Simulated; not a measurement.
## FeSb and its competing phases

Theory: DFT PBE, scalar-relativistic, plane waves, PAW. All cells share a 420 eV cutoff and Γ-centred k meshes spaced about 0.3 Å⁻¹ or finer (0.25 for metals, 2π included). Spin is collinear.

The zero of energy is the elements' standard structures at the same level; no fitted shifts are applied.

Temperature and zero-point effects are left out. The k mesh leaves some 4 meV/atom of noise in the energy of each metallic cell. Spin–orbit coupling, which can matter for Sb, is left out. Another magnetic order may lie lower.

The competitors are the elements and 3 reference phases of this chemical system (from databases or known types: FeSb, FeSb2, FeSb3), relaxed at the same level; other known phases may be missing.

The candidate was reached from: NiS type (P6_3mc), changed on relaxing.

```
CELL_PARAMETERS angstrom
5.04723 0.00000 0.00000
0.00000 4.04784 0.00000
0.00000 0.00000 6.93681
ATOMIC_POSITIONS crystal
Fe 0.00000 0.00000 0.00000
Fe 0.50000 0.00000 0.00000
Sb 0.75000 0.00000 0.33473
Sb 0.25000 0.50000 0.16527
Sb 0.75000 0.50000 0.83473
Sb 0.25000 0.00000 0.66527
Fe 0.00000 0.50000 0.50000
Fe 0.50000 0.50000 0.50000
```

Task: Into what would it decompose?

Result: Its formation energy is 0.012 eV/atom. The lowest competing mixture at this composition is this:

```tsv
phase	space group	source	share of atoms	ΔE_f (eV/atom)
Fe	-	element	0.2500	-0.0002
FeSb2	Pnnm (No. 58)	Materials Project	0.7500	-0.019
```

The lowest database cell of Fe (-0.0002) lies slightly below the reference, hence the non-zero entry.

The mixture lies at -0.014 eV/atom, and the candidate lies 26 meV/atom above it. The guess has relaxed into a known cell: it matches a COD cell. Such a margin is small enough for a metastable phase. Phonons aren't part of this comparison. It carries opposed moments near 1.7 μB on the magnetic atoms, averaged by element; signs in the order of the file + + 0 0 0 0 − −.
